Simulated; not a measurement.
Input

```yaml
crystal:
  lattice:
    - [4.3461229257, 0.0, 0.0]
    - [-2.1730614629, 3.7638528616, 0.0]
    - [0.0, 0.0, 2.5864752232]
  atoms:
    - { symbol: Pd, position: [0.0, 0.0, 1.0] }
    - { symbol: Pd, position: [0.3333333333, 0.6666666667, 0.5] }
    - { symbol: Pd, position: [0.6666666667, 0.3333333333, 0.5] }
hamiltonian:
  xc: revpbe
  pseudopotentials:
    kind: paw
    paw:
      Pd: "pseudopotentials/Pd.paw"
basis:
  ecutwfc: 420
  fft_grid_basis: typed
kpoints:
  mp_grid: { grid: [9, 9, 13], shift: [0, 0, 0] }
magnetization:
  spin_polarized: false
scf:
  occupations: { method: fermi_dirac, width: 0.1 }
  lower_state_search: "off"
output:
  stress: true
  write_density: true
  write_potential: true
  elf: true
  volumetric_format: npy
```

Output

```
Engine: dft, x86_64-unknown-linux-gnu
Pseudopotentials: kind: paw
Pseudopotential: Pd, paw, valence charge 18, recommended cutoff 420 eV (normal) 
Functional definition: revPBE
  parameter kappa = 1.245
  parameter beta = 0.06672455060314922
  exchange = pbe_x(kappa = kappa, mu = beta*pi^2/3)
  correlation = pbe_c(beta = beta)
Crystal: 3 atoms, lattice volume = 42.310 Å³
Basis set: ecut = 420 eV, 855 PW (Γ)
Bands: 33, of which v1, the nominal top of the filled ones, is band 27 counted from 1 (26 counted from 0)
Symmetry: 24 space group operations
Space group: P6/mmm (ITA 191), of the structure as read, at distance tolerance 3.5e-5 Å
k-points: 84 of 1053
Non-local potential: Pd, projectors of the file, l = 0: 2, l = 1: 2, l = 2: 2, l = 3: 1
PAW form: soft (Blöchl's): semilocal exchange-correlation on the pseudo side does not see the compensation charge
PAW frozen core: Pd, regenerated for the run's functional, and the local potential with it (the file was generated under x = pbe(κ = 0.804, μ = 0.2195149727645171), c = pbe(β = 0.06672455060314922))
PAW one-centre angular grid: Pd, 590 points (default); XC on 64 Gauss nodes
Initial density: superposition of atomic densities (neutral atoms: chi_scale 0, normalization atom), corrected by the library's trained network
Initial wavefunctions: pseudopotential atomic-orbital guess
Functional: x = revpbe(κ = 1.245, μ = 0.2195149727645171), c = pbe(β = 0.06672455060314922)
SCF iter   1: F=—  HF=-20934.420016 eV  |F-HF|=—  |Δ(HF+E_count)|=         —  Δρ=1.08e-2  dr2=4.95e-2  ethr=1.77e-3  ⟨swp⟩=5.3  Hψ=11002  notcnv=0  defer=24
SCF iter   2: F=—  HF=-20934.415169 eV  |F-HF|=—  |Δ(HF+E_count)|=   4.85e-3  Δρ=5.92e-3  dr2=2.06e-2  ethr=9.17e-5  ⟨swp⟩=1.0  Hψ=3444  notcnv=0  defer=27
SCF iter   3: F=—  HF=-20934.412873 eV  |F-HF|=—  |Δ(HF+E_count)|=   2.30e-3  Δρ=1.05e-3  dr2=4.13e-4  ethr=3.81e-5  ⟨swp⟩=1.0  Hψ=2723  notcnv=0  defer=27
SCF iter   4: F=—  HF=-20934.412773 eV  |F-HF|=—  |Δ(HF+E_count)|=   1.00e-4  Δρ=4.03e-4  dr2=7.64e-5  ethr=7.66e-7  ⟨swp⟩=2.8  Hψ=4741  notcnv=0  defer=27
SCF iter   5: F=—  HF=-20934.412764 eV  |F-HF|=—  |Δ(HF+E_count)|=   8.59e-6  Δρ=5.90e-5  dr2=4.62e-7  ethr=1.42e-7  ⟨swp⟩=1.0  Hψ=2725  notcnv=0  defer=27
SCF iter   6: F=-20934.412765 eV  HF=-20934.412765 eV  |F-HF|=3.44e-8  |Δ(HF+E_count)|=   2.89e-7  Δρ=1.71e-5  dr2=6.38e-8  ethr=1.85e-10  ⟨swp⟩=9.9  Hψ=17354  notcnv=0
SCF 1 converged in 6 iterations: F = -20934.412765 eV  dr2 = 6.38e-8
SCF converged after 6 iterations
Free energy (F): -20934.412765 eV
Harris-Foulkes:  -20934.412765 eV  (|F-HF|=3.44e-8)
Internal energy: -20934.243857 eV  (E = F + TS)
E sigma→0 (E₀):  -20934.328311 eV
Entropy (-TS):   -0.168908 eV (-56.303 meV/atom)
Fermi energy:    21.143704 eV
--- Per-component energies (eV) ---
  E_band       = -347.115317
  E_kinetic    = 1548.325436
  E_local      = -5085.798735  (includes V_loc(G=0)·N_el)
  E_nonlocal   = 650.027734
  E_hartree    = 2083.537676
  E_xc         = -509.023942
  E_vxc        = -638.337489  (∫ρ·V_xc dr)
  E_paw        = -11267.808901  (= ΣΔE_a)
  E_vpaw       = -988.405635  (= ΣTr[D̂ρ^β])
  E_aug_tail   = 0.000541  (compensation charges beyond the density's cutoff)
  E_ewald      = -8353.269179
  E_core_change = -0.234485  (= ΣΔE_core)
  E_smearing   = -0.168908  (= −TS)
  E_closure    = -0.000000  (closes the sum)
  Σ components = -20934.412765   (vs F -20934.412765, Δ=0.00e0)
--- Stress (GPa, compression-positive) ---
       26.309493       0.000000       0.000000
        0.000000      26.309493       0.000000
        0.000000       0.000000      26.509404
  P = ⅓ Tr σ = 26.3761 GPa (263.761 kbar)
--- Band table (eV; the first three rows and the last of 84) ---
  k-point 0: bands = ["-63.2055", "-63.1116", "-62.9219", "-29.1026", "-29.1026", "-28.8051", "-28.8051", "-28.7208", "-28.6345", "-28.5454", "-28.5454", "-28.5183", "13.6600", "15.5230", "17.2100", "17.6006", "17.6006", "17.6127", "17.6494", "17.6494", "18.5557", "18.5557", "19.3889", "19.3889", "19.5227", "19.5227", "21.2922", "21.2922", "28.9803", "28.9803", "28.9805", "28.9805", "29.7937"]
  k-point 1: bands = ["-63.2030", "-63.1093", "-62.9197", "-29.1000", "-29.1000", "-28.7997", "-28.7997", "-28.7447", "-28.6577", "-28.5463", "-28.5463", "-28.5431", "13.8225", "15.6793", "17.4226", "17.4891", "17.4891", "17.5528", "17.5528", "17.7694", "18.4514", "18.4514", "19.4938", "19.4938", "19.5403", "19.5403", "21.2167", "21.2167", "29.1373", "29.1373", "29.1810", "29.1810", "29.8282"]
  k-point 2: bands = ["-63.1959", "-63.1029", "-62.9135", "-29.0926", "-29.0926", "-28.8106", "-28.7844", "-28.7844", "-28.7216", "-28.6118", "-28.5492", "-28.5492", "14.2798", "16.1188", "17.1458", "17.1458", "17.2939", "17.2939", "18.0374", "18.2441", "18.3542", "18.3542", "19.3895", "19.3895", "19.8167", "19.8167", "21.0544", "21.0544", "29.5626", "29.5626", "29.7291", "29.7291", "29.9431"]
  k-point 83: bands = ["-63.1168", "-63.1168", "-62.8835", "-29.1538", "-29.0872", "-29.0872", "-28.8830", "-28.8746", "-28.8746", "-28.6456", "-28.5722", "-28.5722", "15.3942", "16.6887", "16.6887", "16.7345", "17.0761", "17.0761", "17.9778", "17.9778", "18.9898", "18.9898", "19.2491", "21.1122", "21.2105", "21.5876", "21.5876", "23.8419", "26.0017", "26.0017", "29.4049", "29.4049", "29.9650"]
```

Cost: the revPBE equation of state behind this (3 atoms in its input) took 2 s of wall time on 2 threads (processor not recorded). The program was a development build.
